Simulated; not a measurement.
The calculation used DFT PBE, scalar-relativistic, plane waves, PAW. Settings: cutoff 420 eV, Γ-centred meshes spaced at most about 0.3 Å⁻¹, and about 0.25 Å⁻¹ or finer for metals (2π included), Gaussian smearing. No spin polarisation.

Each guess is relaxed in cell and atoms at zero pressure, on a coarse mesh first where it starts far from rest and then on a converged one. The steps can't lower the symmetry of the start, but it can rise. Energies are static (0 K, no zero-point motion).

Two unrelaxed guesses for Ga2GeO2:

A.

```yaml
crystal:
  lattice:
    - [3.50087, 0.00000, 0.00000]
    - [-1.75044, 3.03184, 0.00000]
    - [0.00000, 0.00000, 7.45380]
  atoms:
    - { symbol: Ga, position: [0.33333, 0.66667, 0.64424] }
    - { symbol: Ga, position: [0.33333, 0.66667, 0.35576] }
    - { symbol: Ge, position: [0.66667, 0.33333, 0.50000] }
    - { symbol: O, position: [0.00000, 0.00000, 0.00000] }
    - { symbol: O, position: [0.33333, 0.66667, 0.00000] }
```

B.

```yaml
crystal:
  lattice:
    - [3.92907, 0.00000, 0.00000]
    - [-1.96454, 3.40268, 0.00000]
    - [0.00000, 0.00000, 6.53224]
  atoms:
    - { symbol: Ga, position: [0.66667, 0.33333, 0.11384] }
    - { symbol: Ga, position: [0.33333, 0.66667, 0.88616] }
    - { symbol: Ge, position: [0.00000, 0.00000, 0.50000] }
    - { symbol: O, position: [0.33333, 0.66667, 0.24262] }
    - { symbol: O, position: [0.66667, 0.33333, 0.75738] }
```

Question: Which guess leads to the lower structure, and by how much?

Answer: B ends lower, by 0.82 eV/atom. A: P-6m2 at 15.8 Å³/atom → P-6m2 at 16.8 Å³/atom; B: P-3m1 at 17.5 Å³/atom → P-3m1 at 15.2 Å³/atom. The shortest distance is 1.81 Å (Ga–O) in the end of A and 2.30 Å (Ga–O) in the end of B. End of A. Conventional cell: a = 3.828 Å, c = 6.636 Å. Ga is surrounded by 1 O at 1.81 Å, 3 Ge at 2.68 Å and 3 O at 2.86 Å; Ge has 6 Ga at 2.68 Å; around O on its first site lie 3 O at 2.21 Å and 6 Ga at 2.86 Å (long contacts); 1 more site not described. End of B. Conventional cell: a = 3.181 Å, c = 8.657 Å. Around Ga lie 3 O at 2.30 Å; Ge has 6 O at 2.37 Å; O is surrounded by 3 Ga at 2.30 Å and 3 Ge at 2.37 Å.

Ends held by symmetry can be saddle points. Neither end is the lowest form computed: that has space group P-3m1 (No. 164) and lies 0.36 eV/atom below the better end. Weakly bound directions are ill-defined at this level, which has no dispersion term (P-3m1), and this can change margins and order among such cells. Some candidate types were left out of the draw beforehand, so a known form may be missing.
